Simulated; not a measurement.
Al3InN4 as one 8-atom ordering on the wurtzite lattice: a single-point calculation (PBE0). The geometry is the r2SCAN minimum.

```yaml
crystal:
  lattice:
    - [5.8870963515, -1.6012166272, -0.0113984584]
    - [5.8870963515, 1.6012166272, -0.0113984584]
    - [-2.5940058617, 0.0, 4.9345103718]
  atoms:
    - { symbol: Al, position: [-0.0050833489, -0.0050833489, 0.3267366508] }
    - { symbol: Al, position: [0.2527404608, 0.2527404608, 0.9163674063] }
    - { symbol: "N", position: [0.8120591285, 0.8120591285, 0.1216559006] }
    - { symbol: "N", position: [0.0634242433, 0.0634242433, 0.7255617492] }
    - { symbol: Al, position: [0.5052210774, 0.5052210774, 0.8387032823] }
    - { symbol: In, position: [0.7495396371, 0.7495396371, 0.4199698946] }
    - { symbol: "N", position: [0.3262836445, 0.3262836445, 0.6859313408] }
    - { symbol: "N", position: [0.5458151574, 0.5458151574, 0.2150737754] }
kpoints:
  mp_grid: { grid: [6, 6, 4] }
  band_path:
    path:
      - [0.0, 0.0, 0.0]
      - [-0.2736532582, 0.2736532582, 0.0]
      - [0.2736532582, 0.7263467418, 0.0]
      - [0.5, 0.5, 0.0]
      - [0.5, 0.5, -0.5]
      - [0.2503222766, 0.7496777234, -0.5]
      - [-0.2503222766, 0.2503222766, -0.5]
      - [0.0, 0.0, -0.5]
      - [0.0, 0.5, -0.5]
    npoints: 1
hamiltonian:
  xc: pbe0
scf:
  occupations: { method: fixed }
  n_extra_bands: 6
output:
  forces: true
  stress: true
  eigenvalues: true
  write_density: true
  write_potential: true
  elf: true
  volumetric_format: npy
```

In the abridged output below, numbers in square brackets stand for lines, or ends of lines, that were taken out.
```
scf.n_extra_bands = 6 over 21 filled bands (N_el = 42.0): the run solves 27 bands
Functional definition: PBE0
Crystal: 8 atoms, lattice volume = 92.936 Å³
Basis set: ecut = 420 eV, 1829 PW (Γ)
[1]
hybrid outer 1: dexx = +2.334e-2 eV, tail = 2.90e-5 eV
hybrid outer 2: dexx = +4.085e-7 eV, tail = 1.19e-8 eV, Δε = 2.72e-3 eV, ΔF = 2.74e-3 eV/Å
hybrid SCF converged: 2 outer / 12 inner (+3 warm-up)
Free energy (F): -8758.959976 eV
[2]
--- Forces (eV/Å), atoms counted from 1 ---
[3]
--- Stress (GPa, compression-positive) ---
       -1.183826       0.000000      -0.135352
        0.000000      -0.819061       0.000000
       -0.135449       0.000000      -1.120310
  P = ⅓ Tr σ = -1.0411 GPa (-10.411 kbar)
--- Band table (eV; the first three rows and the last of 47) ---
[4]
```

The rows of the band table are 0: (0, 0, 0) = Γ, 1: (0, 0, 1/4), 2: (0, 0, -1/2) = A, 46: (-1/2, -1/2, -1/2) = M₂.

Problem. Fill in the blanks. They hold the forces, the Fermi energy and the band table, the symmetry found.

Solution.
```
[1]
Symmetry: 2 space group operations
Space group: Cm (ITA 8)
[2]
Fermi energy:    7.040438 eV
[3]
  atom   1  Al    -0.00299      0.00000    -0.02891
  atom   2  Al      0.04367      0.00000      0.00402
  atom   3  N     -0.10580      0.00000      0.08306
  atom   4  N       0.00001      0.00000      0.00146
  atom   5  Al    -0.01372      0.00000      0.00975
  atom   6  In      0.01181      0.00000      0.03488
  atom   7  N     -0.03425      0.00000    -0.16953
  atom   8  N       0.10126      0.00000      0.06529
[4]
  k-point 0: bands = […, 5.3274, 5.8084, 5.8982, 6.7223, 6.8410, 7.0404, 11.2503, 13.4087, 13.8744, 14.5022, …]
  k-point 1: bands = […, 5.2810, 5.4424, 5.7547, 5.8010, 6.5862, 6.9443, 12.3461, 13.5169, 14.4241, 15.2731, …]
  k-point 2: bands = […, 4.9049, 5.2664, 5.6792, 5.8544, 6.3148, 6.8049, 13.2068, 14.0522, 15.2276, 15.7602, …]
  k-point 46: bands = […, 4.8530, 5.3862, 5.7169, 5.8457, 6.5318, 6.7324, 13.5537, 13.9689, 15.3548, 15.9687, …]
```
Only the leading digits can be foreseen; the rest is this run's record.

With PBE0 the gap is 4.21 eV and direct, at Γ. The mean pressure at these positions is -1.0 GPa, compression counted positive. (The program warns that its thresholds are loose for a hybrid's stress.) The largest force is 0.17 eV/Å.

Command: `dft run input.yaml --threads 4 --pin off --max-ram 6451MiB --backend cpu --events-out ev --progress --plain --runs-dir out`. It took 3.4 min on 4 threads of Arm Neoverse V1, with other jobs on the host; peak host memory 3.7 GiB.

These are computed values for a spin-unpolarised cell that may be hypothetical; none is a measurement.

Spin-orbit coupling is left out.

The meshes of the hybrids are coarse, so their gaps aren't converged to the digits shown.
